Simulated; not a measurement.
Method: DFT PBE, scalar-relativistic, plane waves, PAW. Settings: cutoff 420 eV, Γ-centred meshes spaced at most about 0.3 Å⁻¹, and about 0.25 Å⁻¹ or finer for metals (2π included), Gaussian smearing. No spin polarisation.

The zero of energy is the elements' standard structures at the same level (O₂ as a molecule); no fitted shifts are applied. The references include grey tin.

All energies are static (0 K, no zero-point motion). Only the structures computed here compete, so a lower one can exist. These runs have no spin–orbit coupling, which can matter for Te. The reference form of Te is held partly by dispersion forces, which this level lacks.

A search for Sn3Te2O gave 4 distinct relaxed structures. Coordination counts O or Te atoms around Sn (for each partner element, those within 1.25 times its shortest distance or 1.15 times the sum of covalent radii, where it is the nearest in units of that sum or under 1.3; the shortest distance is added where it is long for a bond). Cells relaxed within their symmetry can be saddle points.

**Question.** Which structure of Sn3Te2O came out lowest?

**Answer.** The one with space group R-3m (No. 166), reached from: Li2ZnCu3 type (R-3m). It has a = 6.742 Å, c = 11.650 Å, 25.5 Å³/atom, no gap on the mesh. Sn has 2 O at 2.75 Å, 2 Te at 3.09 Å, 4 Sn at 3.37 Å and 4 Te at 3.68 Å; around Te lie 1 Te at 2.97 Å and 3 Sn at 3.09 Å; O is surrounded by 6 Sn at 2.75 Å. Its energy over the elements is −0.09 eV/atom. Whether it is stable depends on the other phases of the system, which aren't compared here. An observed structure of this formula, if there is one, may be missing.

```xyz
6
Lattice="3.3710 1.9462 3.8833 -3.3710 1.9462 3.8833 0.0000 -3.8925 3.8833" Properties=species:S:1:pos:R:3 pbc="T T T"
Sn   -1.6855   -0.9731    3.8833
Sn    1.6855   -0.9731    3.8833
Sn    0.0000    1.9462    3.8833
Te    0.0000    0.0000   10.1639
Te    0.0000    0.0000    1.4860
O     0.0000    0.0000    5.8249
```

**Question.** How much higher is the P6/mmm structure with 29.9 Å³/atom and coordination Sn 4 from 3.4 Å (reached from: random cell)?

**Answer.** 0.35 eV/atom. It has no gap on its mesh.

**Question.** How much higher is the P6mm structure with 32.7 Å³/atom and coordination Sn 2 (reached from: ErCo3Ge2 type (P6mm))?

**Answer.** 0.39 eV/atom. It has no gap on its mesh.

Some structure types and database cells were kept out of the candidates from the start, so a known form may be missing.
